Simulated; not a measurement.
CoGe (Pm-3m) at 2 levels of theory

One geometry, relaxed with PBE; plane waves with PAW potentials, scalar-relativistic. Collinear spin; the first row ends at 0.8 μB a primitive cell. Gaps are the least over mesh and band path; pressure is positive in compression.

```
Co Ge
1.0
     2.92887    0.00000    0.00000
     0.00000    2.92887    0.00000
     0.00000    0.00000    2.92887
Co Ge
1 1
Direct
  0.00000 0.00000 0.00000
  0.50000 0.50000 0.50000
```

| level | cutoff (eV) | k mesh | gap (eV) | pressure (GPa) | largest moment (μB) |
| --- | --- | --- | --- | --- | --- |
| PBE | 420 | 18×18×18 | 0 | 0.0 | 0.84 |

Problem. What comes out on the same cell with r2SCAN?

Solution.
```tsv
level	cutoff (eV)	k mesh	gap (eV)	pressure (GPa)	largest moment (μB)
r2SCAN	500	18×18×18	0	-5.4	1.02
```

The state reached may not be the lowest one.

The structure comes from a generated guess; another structure or a mixture of phases may lie lower.

Cost: 3 of the runs behind this (inputs of 2 atoms) took 19 to 34 s of wall time each, on one thread of AMD EPYC 9R45 (Zen 5). The hosts were shared, so the times are rough. The program was a development build.
